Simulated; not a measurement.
Trial structure of Mg3CdS4, not yet relaxed:

```yaml
crystal:
  lattice:
    - [3.91272, 0.00000, 0.00000]
    - [0.00000, 3.91272, 0.00000]
    - [0.00000, 0.00000, 11.06683]
  atoms:
    - { symbol: Mg, position: [0.00000, 0.00000, 0.00000] }
    - { symbol: Mg, position: [0.50000, 0.50000, 0.25000] }
    - { symbol: Mg, position: [0.50000, 0.50000, 0.75000] }
    - { symbol: Cd, position: [0.00000, 0.00000, 0.50000] }
    - { symbol: S, position: [0.50000, 0.00000, 0.37500] }
    - { symbol: S, position: [0.00000, 0.50000, 0.62500] }
    - { symbol: S, position: [0.50000, 0.00000, 0.87500] }
    - { symbol: S, position: [0.00000, 0.50000, 0.12500] }
```

The calculation used an electronic-structure code, DFT PBE, scalar-relativistic, plane waves, PAW. Plane waves to 420 eV, a k mesh through Γ of 4×4×2 on the computed 8-atom cell and Gaussian smearing (0.10 eV); no spin polarisation.

Energies over the elements count from the elements' standard structures at the same level, with no fitted energy shifts.

Task: Estimate its pressure, forces and energy as it stands.

Result: The pressure is 8.7 GPa (the mean over three directions, positive in compression), the largest force is 1.13 eV/Å, and the energy is −1.15 eV/atom against the elements. The shortest distance is 2.40 Å.

Task: How much does it gain on relaxing, and where does it end?

Result: Relaxing gains about 0.08 eV/atom in 8 ionic steps and ends at −1.235 eV/atom on the finer mesh. The symmetry stays P-4m2 (No. 115). The volume per atom grows by 12.4 %, from 21.2 to 23.8 Å³. The shortest distance goes from 2.40 Å (Cd–S and Mg–S) to 2.47 Å (Mg–S). Conventional cell: a = 4.077 Å, c = 11.460 Å. Mg on a site of symmetry -4m2 has 4 S at 2.47 Å; around Cd lie 4 S at 2.56 Å; S on its first site is surrounded by 2 Mg at 2.47 Å and 2 Cd at 2.56 Å; 2 more sites not described.

The last run used a 6×6×2 mesh (in the run's order of axes) for its 8-atom cell and Gaussian smearing of 0.02 eV. The reference form of S is held partly by dispersion forces, which this level lacks. The relaxation can't lower the symmetry of the start. A structure relaxed within its symmetry needn't be a true minimum.

Wall time of the runs with 8 atoms in the input, where recorded: PBE single point, 14 s; PBE cell relaxation (2 runs), 61 s to 1.7 min each. They ran on one thread of Intel Xeon at 2.5 GHz (Skylake/Cascade Lake). Launch command: `dft run input.yaml --threads 1 --pin off --max-ram 2560MiB --backend cpu --events-out ev --progress --plain --runs-dir out`. The times give a sense of scale, and aren't a controlled comparison. The hosts were shared, and the program was a development build.
